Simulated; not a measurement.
**Rocksalt alloy of LiF and NaF (1 of 16 Li sites exchanged), 32 atoms with displaced atoms**

A calculation with the program (PAW, plane waves); the settings stand in the input.

Input file:

```yaml
crystal:
  lattice:
    - [8.089874, 0.000000, 0.000000]
    - [0.000000, 8.089874, 0.000000]
    - [0.000000, 0.000000, 4.044937]
  atoms:
    - { symbol: F, position: [0.242628, 0.993258, 0.046678] }
    - { symbol: F, position: [0.250448, 0.492251, 0.987818] }
    - { symbol: F, position: [0.757677, 0.989695, 0.987134] }
    - { symbol: F, position: [0.761216, 0.504419, 0.998708] }
    - { symbol: F, position: [0.002993, 0.260204, 0.004908] }
    - { symbol: F, position: [0.992454, 0.749134, 0.004573] }
    - { symbol: F, position: [0.497525, 0.251386, 0.992330] }
    - { symbol: F, position: [0.526190, 0.751373, 0.007379] }
    - { symbol: F, position: [0.994438, 0.001861, 0.511887] }
    - { symbol: F, position: [0.009987, 0.481738, 0.500322] }
    - { symbol: F, position: [0.495161, 0.005387, 0.496078] }
    - { symbol: F, position: [0.503382, 0.501068, 0.504915] }
    - { symbol: F, position: [0.241764, 0.249543, 0.493289] }
    - { symbol: F, position: [0.239158, 0.761872, 0.502948] }
    - { symbol: F, position: [0.759281, 0.264172, 0.509620] }
    - { symbol: F, position: [0.744330, 0.743087, 0.517439] }
    - { symbol: Li, position: [0.999583, 0.007142, 0.980183] }
    - { symbol: Li, position: [0.995691, 0.504650, 0.003824] }
    - { symbol: Li, position: [0.516047, 0.995270, 0.007047] }
    - { symbol: Li, position: [0.492080, 0.499721, 0.999549] }
    - { symbol: Li, position: [0.253514, 0.239920, 0.015352] }
    - { symbol: Li, position: [0.241319, 0.763368, 0.981055] }
    - { symbol: Li, position: [0.733395, 0.243695, 0.004934] }
    - { symbol: Li, position: [0.753959, 0.732005, 0.045901] }
    - { symbol: Li, position: [0.250361, 0.001751, 0.496417] }
    - { symbol: Li, position: [0.244650, 0.509060, 0.501564] }
    - { symbol: Li, position: [0.738257, 0.998585, 0.507847] }
    - { symbol: Li, position: [0.008808, 0.241092, 0.470331] }
    - { symbol: Li, position: [0.005210, 0.764196, 0.513649] }
    - { symbol: Li, position: [0.497336, 0.246259, 0.487370] }
    - { symbol: Li, position: [0.495125, 0.751348, 0.542191] }
    - { symbol: Na, position: [0.761153, 0.511108, 0.519021] }
kpoints:
  mp_grid: { grid: [2, 2, 2], shift: [0.5, 0.5, 0.5] }
hamiltonian:
  xc: pbesol
total_charge: 6
scf:
  occupations: { method: fermi_dirac, width: 0.01 }
  max_iter: 100
  mixing: { algorithm: linear }
output:
  forces: true
  eigenvalues: true
  stress: true
```

Launch command:

```sh
dft run in.yaml --threads 7 --pin off --max-ram 13300MiB --runs-dir r --events-out ev --progress --plain
```

The output:

```
Error: YAML parse error: error: line 47 column 24: unknown variant `linear`, expected one of auto, anderson, broyden, msr1
  --> <input>:47:24
   |
45 |   occupations: { method: fermi_dirac, width: 0.01 }
46 |   max_iter: 100
47 |   mixing: { algorithm: linear }
   |                        ^ unknown variant `linear`, expected one of auto, anderson, broyden, msr1
48 | output:
49 |   forces: true
   |
```

The input was rejected before any iteration.
